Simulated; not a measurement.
# Stability checks on a candidate for GeCl2

The structure comes from a generated guess, relaxed at this level; another structure or a mixture of phases may lie lower.

Method: DFT PBE+D3(BJ), scalar-relativistic, plane waves, PAW. Settings of the last relaxation (6-atom cell): 420 eV, 9×9×2 k points, Gaussian smearing of 0.02 eV, no spin polarisation.

```cif
data_structure
_symmetry_space_group_name_H-M 'P6_3/mmc'
_symmetry_Int_Tables_number 194
_cell_length_a 3.8820
_cell_length_b 3.8820
_cell_length_c 13.2114
_cell_angle_alpha 90.000
_cell_angle_beta 90.000
_cell_angle_gamma 120.000
_cell_volume 172.42
loop_
_atom_site_label
_atom_site_type_symbol
_atom_site_symmetry_multiplicity
_atom_site_Wyckoff_symbol
_atom_site_fract_x
_atom_site_fract_y
_atom_site_fract_z
_atom_site_occupancy
Ge1 Ge 2 a 0.00000 0.00000 0.00000 1
Cl1 Cl 4 f 0.66667 0.33333 0.11288 1
```

Energies over the elements count from the elements' standard structures at the same level (Cl₂ as a molecule), with no fitted energy shifts.

Problem. These tests were run: energy against the elements; phonons on a 2×2×1 q mesh. What do they show?

Solution.

```csv
test,result
energy against the elements,−0.875 eV/atom
phonons on a 2×2×1 q mesh,imaginary modes down to 71i cm⁻¹
```

It fails one test: phonons on a 2×2×1 q mesh. So it isn't even a local minimum.

The run for the phonons used a 10×10×2 k mesh.

Wall-clock times, where recorded: PBE+D3(BJ) single point (6 atoms), 2.9 s; PBE+D3(BJ) cell relaxation (2 runs, 6 atoms), 30 s each; PBE+D3(BJ) phonon run, 12 min. They ran on one thread of Arm Neoverse V2. Launch command: `dft run input.yaml --threads 1 --pin off --max-ram 2048MiB --backend cpu --events-out ev --progress --plain --runs-dir out`. This isn't a like-for-like benchmark. The hosts were shared, and the program was a development build.
